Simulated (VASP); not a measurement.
# CdTe in VASP: notebook

The runs below take CdTe through single point, with PBE+D3(BJ).

Program: VASP 6.6.1. These are calculated values, not measurements. Logs are shortened: lines on timing, memory, paths and dates and some standing lists are left out, and cuts for length are marked.

### 1 The slab as given

The cell holds a slab with vacuum, 2 atoms: a = 4.679 Å, b = 4.679 Å, c = 28.000 Å, α = 90.00°, β = 90.00°, γ = 120.00°.

The cell was built by a generator and needn't be a form met in nature.

### 2 Single point, PBE+D3(BJ)

File INCAR:

```
SYSTEM = CdTe
PREC     = Accurate       ! precision mode
ENCUT    = 520            ! plane-wave cutoff, eV
EDIFF    = 1E-7           ! SCF threshold, eV
ISMEAR   = 0              ! smearing method
SIGMA    = 0.02           ! smearing width, eV
LREAL    = .FALSE.        ! projectors in reciprocal space
LASPH    = .TRUE.         ! aspherical terms in the spheres
NELM     = 80             ! most SCF steps
ALGO     = Normal         ! electronic algorithm
ISIF     = 2              ! what is computed and relaxed
LWAVE    = .FALSE.        ! write WAVECAR
LCHARG   = .FALSE.        ! write CHGCAR
LDIPOL   = .TRUE.       
IDIPOL   = 3            
DIPOL    = 0.5 0.5 0.500
GGA      = PE             ! functional
IVDW     = 12             ! dispersion correction
NBANDS   = 16             ! bands
```

File KPOINTS:

```
regular mesh
0
G
  9 9 1
  0 0 0
```

File POSCAR:

```
CdTe
1.0
    4.6792013911      0.0000000000      0.0000000000
   -2.3396006955      4.0523072741      0.0000000000
    0.0000000000      0.0000000000     28.0000000000
Cd Te
1 1
Direct
    0.3333333333      0.6666666667      0.5094630969
    0.6666666667      0.3333333333      0.4905369031
```

Potentials or basis: VASP PAW PBE potentials, release 64 (Cd, Te).

Run with:

```sh
$ cat potpaw_PBE.64/Cd/POTCAR potpaw_PBE.64/Te/POTCAR > POTCAR
$ mpirun -np 1 vasp_std > vasp.out
```

OUTCAR:

```text
SYSTEM = CdTe
   PREC = Accurate
   ENCUT = 520
   EDIFF = 1E-7
   ISMEAR = 0
   LREAL = .FALSE.
   LASPH = .TRUE.
   NELM = 80
   ISIF = 2
   GGA = PE
   IVDW = 12
 IVDW          = 12

 ion  position               nearest neighbor table
   1  0.333  0.667  0.509-   2 2.75   2 2.75   2 2.75
   2  0.667  0.333  0.491-   1 2.75   1 2.75   1 2.75

  LATTYP: Found a hexagonal cell.
 ALAT       =     4.6792013911
 C/A-ratio  =     5.9839270977

  Lattice vectors:

 A1 = (   4.6792013911,   0.0000000000,   0.0000000000)
 A2 = (  -2.3396006955,   4.0523072741,   0.0000000000)
 A3 = (   0.0000000000,   0.0000000000,  28.0000000000)

Analysis of symmetry for initial positions (statically):
=====================================================================
 Subroutine PRICEL returns:
 Original cell was already a primitive cell.

 Routine SETGRP: Setting up the symmetry group for a
 hexagonal supercell.

 Subroutine GETGRP returns: Found  6 space group operations
 (whereof  6 operations were pure point group operations)
 out of a pool of 24 trial point group operations.

The static configuration has the point symmetry C_3v.

Analysis of symmetry for dynamics (positions and initial velocities):
=====================================================================
 Subroutine PRICEL returns:
 Original cell was already a primitive cell.

 Routine SETGRP: Setting up the symmetry group for a
 hexagonal supercell.

 Subroutine GETGRP returns: Found  6 space group operations
 (whereof  6 operations were pure point group operations)
 out of a pool of 24 trial point group operations.

The dynamic configuration has the point symmetry C_3v.

 Subroutine INISYM returns: Found  6 space group operations
 (whereof  6 operations are pure point group operations),
 and found     1 'primitive' translations

----------------------------------------------------------------------------------------

                                     Primitive cell

  volume of cell :     530.9237

  direct lattice vectors                    reciprocal lattice vectors
     4.679201391  0.000000000  0.000000000     0.213711682  0.123386497  0.000000000
    -2.339600696  4.052307274  0.000000000     0.000000000  0.246772994  0.000000000
     0.000000000  0.000000000 28.000000000     0.000000000  0.000000000  0.035714286

  length of vectors
     4.679201391  4.679201391 28.000000000     0.246772994  0.246772994  0.035714286

[... 74 lines left out ...]
   ISYM   =      2    0-nonsym 1-usesym 2-fastsym
   POTIM  = 0.5000    time-step for ionic-motion
   TEBEG  =    0.0;   TEEND  =   0.0 temperature during run
   PSTRESS=    0.0 pullay stress
   NELECT =      18.0000    total number of electrons
   NUPDOWN=      -1.0000    fix difference up-down
   EMIN   =  10.00;   EMAX   =-10.00  energy-range for DOS
   EFERMI =   0.00;   METHOD = LEGACY
   ISMEAR =     0;   SIGMA  =   0.02  broadening in eV -4-tet -1-fermi 0-gaus
   EFERMI_NEDOS =   21; number of points for ismear=-14 and -15
   IALGO  =     38    algorithm
   IMIX   =      4    mixing-type and parameters
     AMIX     =   0.40;   BMIX     =  1.00
     AMIX_MAG =   1.60;   BMIX_MAG =  1.00
  volume/ion in A,a.u.               =     265.46      1791.43
  Fermi-wavevector in a.u.,A,eV,Ry     =   0.529852  1.001276  3.819749  0.280744
  Thomas-Fermi vector in A             =   1.552142
   LORBIT       =      0    0 simple, 1 ext, 2 COOP (PROOUT), +10 PAW based schemes
   GGA     = PE    functional components
   LHFCALC =     F    Hartree Fock is set to
   AEXX    =    0.0000 exact exchange contribution
   IVDW    =    12    specifies the selected vdW correction
   LEPSILON=     F    determine dielectric tensor
   LRPA    =     F    only Hartree local field effects (RPA)
 non-spin polarized calculation
 Gauss-broadening in eV      SIGMA  =   0.02
  energy-cutoff  :      520.00
  volume of cell :      530.92
 maximum number of plane-waves:     14331
 NGX is ok and might be reduce to    36
   NGX = 17   NGY = 17   NGZ =105

 dipolmoment           0.000000      0.000000      0.000001 electrons x Angstroem

 number of electron      18.0000000 magnetization

 dipolmoment           0.000000      0.000000     -0.079241 electrons x Angstroem

 Free energy of the ion-electron system (eV)
  ---------------------------------------------------
  ext. energy  EPLUGINS =         0.00000000
  ---------------------------------------------------
  free energy    TOTEN  =        -4.31431566 eV

  energy without entropy =       -4.31431566  energy(sigma->0) =       -4.31431566

 E-fermi :  -4.3596     XC(G=0):  -1.5180

 val. band max:       -4.4456414812   @ k =   0.0000   0.0000   0.0000
 cond. band min:      -3.1645926187   @ k =   0.0000   0.0000   0.0000
 fundamental gap:      1.2810488625
 Fermi energy:        -4.3596209246

 k-point     1 :       0.0000    0.0000    0.0000
  band No.  band energies     occupation
      1     -14.8108      2.00000
      2     -12.4640      2.00000
      3     -12.4640      2.00000
      4     -12.2007      2.00000
      5     -12.2007      2.00000
      6     -12.0322      2.00000
[... 205 lines left out ...]
      3     -12.3022      2.00000
      4     -12.2351      2.00000
      5     -12.2134      2.00000
      6     -11.6666      2.00000
[... 8 lines left out ...]
     15       3.0798      0.00000
     16       3.1736      0.00000

------------------------ aborting loop because EDIFF is reached ----------------------------------------

 vacuum level on the upper side and lower side of the slab       (xc-potential included)        -0.378         0.365

 Edisp (eV)   -0.30193

 E8    (eV) :    -0.1448

  FORCE on cell =-STRESS in cart. coord.  units (eV):
  Direction    XX          YY          ZZ          XY          YZ          ZX
  --------------------------------------------------------------------------------------
  -------------------------------------------------------------------------------------
  Total       0.07004     0.07004     0.00236     0.00000     0.00000     0.00000
  in kB       0.21135     0.21135     0.00713     0.00000     0.00000     0.00000
  external pressure =        0.14 kB  Pullay stress =        0.00 kB

 VOLUME and BASIS-vectors are now :
 -----------------------------------------------------------------------------
  energy-cutoff  :      520.00
  volume of cell :      530.92
      direct lattice vectors                 reciprocal lattice vectors
     4.679201391  0.000000000  0.000000000     0.213711682  0.123386497  0.000000000
    -2.339600696  4.052307274  0.000000000     0.000000000  0.246772994  0.000000000
     0.000000000  0.000000000 28.000000000     0.000000000  0.000000000  0.035714286

 POSITION                                       TOTAL-FORCE (eV/Angst)
 -----------------------------------------------------------------------------------
     -0.00000      2.70154     14.26497         0.000000      0.000000      0.008147
      2.33960      1.35077     13.73503        -0.000000     -0.000000     -0.008147
 -----------------------------------------------------------------------------------
    total drift:                               -0.000000     -0.000000     -0.000007

  FREE ENERGIE OF THE ION-ELECTRON SYSTEM (eV)
  ---------------------------------------------------
  free  energy   TOTEN  =        -4.6162505276 eV

  energy  without entropy=       -4.6162505276  energy(sigma->0) =       -4.61625053

 vacuum level on the upper side and lower side of the slab         0.552         1.309
```

OSZICAR:

```text
N       E                     dE             d eps       ncg     rms          rms(c)
DAV:   1     0.145469214954E+03    0.14547E+03   -0.47174E+03   384   0.720E+02
DAV:   2     0.905309072249E+01   -0.13642E+03   -0.12381E+03   544   0.158E+02
DAV:   3    -0.443665115860E+01   -0.13490E+02   -0.13358E+02   448   0.696E+01
[... 16 lines left out ...]
DAV:  20    -0.431431326712E+01   -0.69814E-06   -0.54186E-09   408   0.422E-04    0.957E-04
DAV:  21    -0.431431490301E+01   -0.16359E-05   -0.42252E-08   408   0.548E-04    0.396E-04
DAV:  22    -0.431431514678E+01   -0.24377E-06    0.99971E-10   408   0.169E-04    0.224E-04
DAV:  23    -0.431431556862E+01   -0.42184E-06   -0.58125E-09   328   0.193E-04    0.793E-05
DAV:  24    -0.431431565571E+01   -0.87092E-07    0.19844E-09   392   0.717E-05
   1 F= -.46162505E+01 E0= -.46162505E+01  d E =-.257660E-11
```

stdout:

```text
POSCAR found type information on POSCAR CdTe
 POSCAR found :  2 types and       2 ions
 scaLAPACK will be used
 LDA part: xc-table for (Slater+PW92), standard interpolation
 POSCAR, INCAR and KPOINTS ok, starting setup
 FFT: planning ... GRIDC
 FFT: planning ... GRID_SOFT
 FFT: planning ... GRID
 WAVECAR not read
 entering main loop
```

Run time: 4.5 min. Hardware: 1 thread of AMD EPYC 7R13 (Zen 3), shared host; peak memory 0.62 GiB.

What came out:

```
Free energy                : -4.6163 eV
Largest force              : 0.008 eV/Å
Band gap on the k mesh     : 1.28 eV, direct
Dispersion energy per atom : -0.151 eV
```

Forces in eV/Å, atoms in the order of the input:
```
Cd   0.000  0.000  0.008
Te   0.000  0.000 -0.008
```

Caveat: spin-orbit coupling is left out, which moves the levels of the heavy elements. A hybrid or GW would open this gap; PBE tends to underestimate it.

### 3 Single point, PBE+D3(BJ)

This run uses another cell than the first one, of 277.68 Å³/atom, 1.046 times its volume.

File INCAR:

```
SYSTEM = CdTe
PREC = Accurate ; ENCUT = 520
EDIFF = 1E-6 ; ISMEAR = 0
SIGMA = 0.02 ; LREAL = .False.
LASPH = .True. ; NELM = 60
ALGO = Normal ; ISIF = 2
LWAVE = .False. ; LCHARG = .True.
LDIPOL = .True. ; IDIPOL = 3
DIPOL = 0.5 0.5 0.500 ; GGA = PE
IVDW = 12 ; LELF = .True.
LVHAR = .True. ; LVACPOTAV = .True.
NBANDS = 16
```

File KPOINTS:

```
regular mesh
0
Gamma
  9 9 1
  0 0 0
```

File POSCAR:

```
CdTe
1.0
    4.7856986951      0.0000000000      0.0000000000
   -2.3928493475      4.1445366448      0.0000000000
    0.0000000000      0.0000000000     28.0000000000
Cd Te
1 1
Direct
    0.3333333333      0.6666666667      0.5100714286
    0.6666666667      0.3333333333      0.4899285714
```

Potentials or basis: VASP PAW PBE potentials, release 64 (Cd, Te).

Run with:

```sh
$ cat potpaw_PBE.64/Cd/POTCAR potpaw_PBE.64/Te/POTCAR > POTCAR
$ mpirun -np 1 vasp_std > vasp.out
```

Wall time 4.2 min (1 thread of AMD EPYC 7R13 (Zen 3), shared host); peak memory 0.57 GiB.

Results (log left out):

| Quantity | Value |
| --- | --- |
| Free energy | -4.5851 eV |
| Largest force | 0.147 eV/Å |
| Band gap on the k mesh | 1.14 eV, direct |
| Dispersion energy per atom | -0.142 eV |
| Ionisation potential of the upper face | 5.08 eV |

Forces on the atoms (eV/Å):
```
Cd   0.000  0.000 -0.147
Te   0.000  0.000  0.147
```

Levels at points of the mesh, in eV from the valence-band top:
| k point | band 6 | band 7 | band 8 | band 9 | band 10 | band 11 | band 12 | band 13 |
| --- | --- | --- | --- | --- | --- | --- | --- | --- |
| (0.00, 0.00, 0.00) | -7.51 | -1.19 | 0.00 | 0.00 | 1.14 | 4.12 | 5.18 | 5.34 |

Caveat: spin-orbit coupling is left out, which moves the levels of the heavy elements.
